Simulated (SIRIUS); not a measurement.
The system is CuO.

```
CELL_PARAMETERS angstrom
2.83633 0.00000 0.00000
-1.41816 2.45633 0.00000
0.00000 0.00000 2.76811
ATOMIC_POSITIONS crystal
Cu 0.00000 0.00000 0.00000
O 0.66667 0.33333 0.50000
```

Measurements of this composition are mostly on another form, of space group No. 15.

Base run:

- Program: SIRIUS 7.10.0
- Functional: LDA
- Potentials or basis: PseudoDojo 0.4.1 PBE standard (scalar relativistic)
- Cutoff: 1254 eV
- Density cutoff: 5016 eV
- k mesh: 9 × 9 × 8
- Occupations: fermi-dirac, width 0.05 eV
- Spin: no spin polarisation

Its results: band gap on the k mesh none (metal or under the smearing width); pressure -16.9 GPa.

The run is repeated on the same cell with these changes: functional from LDA to RPBE; libxc names from ["XC_LDA_X", "XC_LDA_C_PW"] to ["XC_GGA_X_RPBE", "XC_GGA_C_PBE"]. What comes out?

Band gap on the k mesh none (metal or under the smearing width); pressure 4.8 GPa.

Caveats: the potentials were made for another functional, which shifts forces and pressure; an odd number of electrons without spin polarisation forces a metal; a magnetic or distorted state may lie lower; the run has no spin polarisation; semilocal functionals often make such compounds metallic where correlation or magnetic order opens a gap, which also shifts bond lengths.

Wall times with 2 atoms in the input: RPBE single point, 52 s; LDA single point, 52 s. They ran on one thread of Arm Neoverse V1. This isn't a like-for-like benchmark. The hosts were shared with other jobs.
